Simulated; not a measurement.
The calculation used an electronic-structure code, DFT PBE, scalar-relativistic, plane waves, PAW. Settings: cutoff 420 eV, Γ-centred meshes spaced at most about 0.3 Å⁻¹, and about 0.25 Å⁻¹ or finer for metals (2π included), Gaussian smearing. No spin polarisation.

All energies are static (0 K, no zero-point motion).

Question: Order these relaxed structures of LiC2 by energy, lowest first, with the energy over the lowest of them.
1.

```cif
data_structure
_symmetry_space_group_name_H-M 'P6/mmm'
_symmetry_Int_Tables_number 191
_cell_length_a 2.5895
_cell_length_b 2.5895
_cell_length_c 3.5039
_cell_angle_alpha 90.000
_cell_angle_beta 90.000
_cell_angle_gamma 120.000
_cell_volume 20.35
loop_
_atom_site_label
_atom_site_type_symbol
_atom_site_symmetry_multiplicity
_atom_site_Wyckoff_symbol
_atom_site_fract_x
_atom_site_fract_y
_atom_site_fract_z
_atom_site_occupancy
Li1 Li 1 a 0.00000 0.00000 0.00000 1
C1 C 2 d 0.33333 0.66667 0.50000 1
```

2.

```cif
data_structure
_symmetry_space_group_name_H-M 'Cmmm'
_symmetry_Int_Tables_number 65
_cell_length_a 7.8862
_cell_length_b 8.0633
_cell_length_c 2.6263
_cell_angle_alpha 90.000
_cell_angle_beta 90.000
_cell_angle_gamma 90.000
_cell_volume 167.00
loop_
_atom_site_label
_atom_site_type_symbol
_atom_site_symmetry_multiplicity
_atom_site_Wyckoff_symbol
_atom_site_fract_x
_atom_site_fract_y
_atom_site_fract_z
_atom_site_occupancy
Li1 Li 4 e 0.25000 0.25000 0.00000 1
C1 C 8 q 0.09233 0.08986 0.50000 1
```

Answer: 1 (0 meV/atom), 2 (912 meV/atom). Forms: cell 1 AlB2 type, P6/mmm; cell 2 Cmmm. Counting C atoms around Li (those within 1.25 times the shortest such distance or 1.15 times the sum of covalent radii): cell 1 has Li 12; cell 2 has Li 4. Cell 1 holds C–C nets (shortest 1.50 Å); cell 2 holds C–C units of three or more atoms (shortest 1.45 Å). Both come from invented guesses. Even the lowest of the cells shown lies +0.18 eV/atom against the elements.

In P6/mmm an odd number of electrons in the primitive cell allows no gap without spin; a larger cell or a magnetic state could open one. Cells relaxed within their symmetry can be saddle points. Some types were kept out of the candidates beforehand, so the set may lack a known form.
